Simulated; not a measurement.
**NiAg$_{2}$C$_{2}$: settings compared**

The input file (plane waves):

```yaml
crystal:
  lattice:
    - [8.258306, 0.0, 0.0]
    - [0.302996, -2.876978, 0.0]
    - [0.0, 0.0, 18.95060656]
  atoms:
    - { symbol: Ni, position: [0.94927, 0.576546, 0.55146555] }
    - { symbol: C, position: [0.8624, 0.07762, 0.51731185] }
    - { symbol: C, position: [0.108506, 0.492503, 0.46548051] }
    - { symbol: Ag, position: [0.633149, 0.723814, 0.44853446] }
    - { symbol: Ag, position: [0.327496, 0.91175, 0.52212381] }
kpoints:
  mp_grid: { grid: [3, 6, 1], shift: [0.5, 0.0, 0.0] }
magnetization:
  spin_polarized: true
scf:
  occupations: { method: gaussian, width: 0.2201 }
hamiltonian:
  pseudopotentials: { kind: paw }
  xc: pbe
efield:
  axis: 3
  dipole_correction: true
basis:
  ecutwfc: 420
output:
  forces: true
  stress: true
  eigenvalues: true
```

The command:

```bash
dft run input.yaml --threads 1 --pin off --max-ram 2560MiB --backend cpu --events-out ev --progress --plain --runs-dir out
```

Origin of the cell: a slab in vacuum, so it need not be a known compound.

Output of this run (shortened):

```
SCF iter   1: F=—  HF=-21516.084920 eV  Δρ=2.94e-2  dr2=3.78e1  dr2_m=0.00e0  M=0.000 μB ∫|m|=0.000 μB  p=0.000 e·Å  D=4.28e-8 V/Å  ΔV_dip=-0.00 eV  dr2_dipole=9.21e-2  V_vac-E_F(+/−)=6.50/6.50 eV
SCF iter   2: F=—  HF=-21514.042635 eV  Δρ=1.89e-2  dr2=1.65e1  dr2_m=0.00e0  M=0.000 μB ∫|m|=0.000 μB  p=0.056 e·Å  D=2.27e-2 V/Å  ΔV_dip=-0.43 eV  dr2_dipole=9.22e-2  V_vac-E_F(+/−)=5.56/5.99 eV  defer=9
SCF iter   3: F=—  HF=-21512.501756 eV  Δρ=9.04e-3  dr2=2.41e0  dr2_m=0.00e0  M=0.000 μB ∫|m|=0.000 μB  p=0.063 e·Å  D=2.54e-2 V/Å  ΔV_dip=-0.48 eV  dr2_dipole=9.92e-3  V_vac-E_F(+/−)=4.59/5.07 eV  defer=14
SCF iter   4: F=—  HF=-21508.955381 eV  Δρ=3.48e-2  dr2=2.31e0  dr2_m=3.45e0  M=4.543 μB ∫|m|=4.545 μB  p=0.062 e·Å  D=2.51e-2 V/Å  ΔV_dip=-0.48 eV  dr2_dipole=6.38e-2  V_vac-E_F(+/−)=4.34/4.81 eV  defer=14
SCF iter   5: F=—  HF=-21511.695172 eV  Δρ=1.80e-2  dr2=4.06e-1  dr2_m=1.03e0  M=1.776 μB ∫|m|=1.839 μB  p=0.062 e·Å  D=2.51e-2 V/Å  ΔV_dip=-0.48 eV  dr2_dipole=8.11e-3  V_vac-E_F(+/−)=4.39/4.87 eV  defer=30
[… 8 lines left out …]
SCF iter  14: F=—  HF=-21512.338224 eV  Δρ=5.86e-5  dr2=4.68e-5  dr2_m=0.00e0  M=0.000 μB ∫|m|=0.000 μB  p=0.065 e·Å  D=2.61e-2 V/Å  ΔV_dip=-0.49 eV  dr2_dipole=1.14e-7  V_vac-E_F(+/−)=4.56/5.06 eV  defer=2
SCF iter  15: F=—  HF=-21512.338219 eV  Δρ=6.29e-5  dr2=4.63e-5  dr2_m=0.00e0  M=0.000 μB ∫|m|=0.000 μB  p=0.065 e·Å  D=2.60e-2 V/Å  ΔV_dip=-0.49 eV  dr2_dipole=1.52e-8  V_vac-E_F(+/−)=4.56/5.06 eV  defer=4
SCF iter  16: F=—  HF=-21512.338218 eV  Δρ=6.30e-6  dr2=8.42e-7  dr2_m=0.00e0  M=0.000 μB ∫|m|=0.000 μB  p=0.065 e·Å  D=2.61e-2 V/Å  ΔV_dip=-0.49 eV  dr2_dipole=6.70e-9  V_vac-E_F(+/−)=4.56/5.06 eV  defer=4
SCF iter  17: F=—  HF=-21512.338218 eV  Δρ=3.30e-6  dr2=1.65e-7  dr2_m=0.00e0  M=0.000 μB ∫|m|=0.000 μB  p=0.065 e·Å  D=2.60e-2 V/Å  ΔV_dip=-0.49 eV  dr2_dipole=2.97e-10  V_vac-E_F(+/−)=4.56/5.06 eV  defer=4
SCF iter  18: F=-21512.338219 eV  HF=-21512.338219 eV  Δρ=1.02e-6  dr2=1.71e-8  dr2_m=0.00e0  M=0.000 μB ∫|m|=0.000 μB  p=0.065 e·Å  D=2.60e-2 V/Å  ΔV_dip=-0.49 eV  dr2_dipole=1.25e-13  V_vac-E_F(+/−)=4.56/5.06 eV
SCF 1 converged in 18 iterations: F = -21512.338219 eV  dr2 = 1.71e-8
SCF converged after 18 iterations
Magnetization: 0.0000 μB (32.0000 up, 32.0000 down)
Absolute magnetization: 0.0000 μB (∫|ρ↑−ρ↓|)
Spin contamination: 0.0000 ħ² per cell (⟨S²⟩ above its minimum at these occupations)
Per-site moments (μB) at R_I (Å): [(0.0, 0.692329), (0.0, 0.692329), (0.0, 0.862962), (0.0, 1.070642), (0.0, 1.039737)]
Free energy (F): -21512.338219 eV
Harris-Foulkes:  -21512.338219 eV  (|F-HF|=8.52e-8)
Internal energy: -21512.267126 eV  (E = F + TS)
E sigma→0 (E₀):  -21512.302672 eV
Entropy (-TS):   -0.071093 eV (-14.219 meV/atom)
Fermi energy:    -2.128870 eV
Dipole field:    D = 0.026046 V/Å  (p = 0.064809 e·Å, saw-weighted, corrected)
Work function:   Φ+ = 4.5619 eV   Φ− = 5.0555 eV
Levels:          The Fermi level and band energies are counted from a zero that moves with the ramp; work functions are not
--- Per-component energies (eV) ---
  E_band       = -1901.224836
  E_kinetic    = 1486.547303
  E_local      = -46388.412115  (includes V_loc(G=0)·N_el)
  E_nonlocal   = 851.871727
  E_hartree    = 22094.331859
  E_xc         = -538.335463
  E_vxc        = -681.157154  (∫ρ·V_xc dr)
  E_paw        = -9629.735356  (= ΣΔE_a)
  E_vpaw       = -1358.589223  (= ΣTr[D̂ρ^β])
  E_aug_tail   = 0.001137  (compensation charges beyond the density's cutoff)
  E_efield     = 0.000844  (sawtooth field / dipole correction)
[… 6 lines left out …]
  atom   1  Ni     1.768326     1.792874    -1.747739
  atom   2  C     -1.284329    -1.580582    -0.409247
  atom   3  C     -0.113443    -0.071938     2.223944
  atom   4  Ag     0.478343    -0.027802     0.858095
  atom   5  Ag    -0.848893    -0.112561    -0.925116
  max |Σ_I F_I| component: 6.36e-5 eV/Å
--- Stress (GPa, compression-positive) ---
       -2.144022       0.442048       0.197505
        0.442048      -1.464933       0.447298
        0.197505       0.447298      -1.607708
  P = ⅓ Tr σ = -1.7389 GPa (-17.389 kbar)
```

The same input was run again with these changes:

1. `basis.ecutwfc` 420 → "600 eV"; `kpoints.mp_grid.grid` [3, 6, 1] → [4, 8, 1]; `accuracy` default → medium
2. `scf.n_extra_bands` default → 16
3. `scf.algorithm` default → direct_min; `scf.lower_state_search` default → light
4. `scf.lower_state_search` default → standard; `hamiltonian.dispersion` default → d4

```
 run        end  SCF iterations  P (GPa)  max force component (eV/Å)  moment (μB)  ΔE(σ→0) (meV/atom)
base  converged              18    -1.74                       2.224         0.00                   0
   1  converged              23    -1.64                       2.126         0.00               13.16
   2  converged              18    -1.74                       2.224         0.00                0.00
   3  converged              11    -1.74                       2.224         0.00                0.00
   4  converged              30    -1.91                       2.165         0.00                   –
```

Energies are compared only where functional, datasets, charge and starting cell are the same.

Caveats of the base run: no moments, though an odd count or open d shells may carry them; spin is on but no moment was typed; stress and pressure are means over slab and vacuum; the k mesh is coarse if the cell is a metal; wide smearing.

Run 3: the exchange-correlation potential is rough where the density is thin.

Time of the base run: 21 s of wall time on 1 CPU thread(s) of a shared host, from the program's own first density.
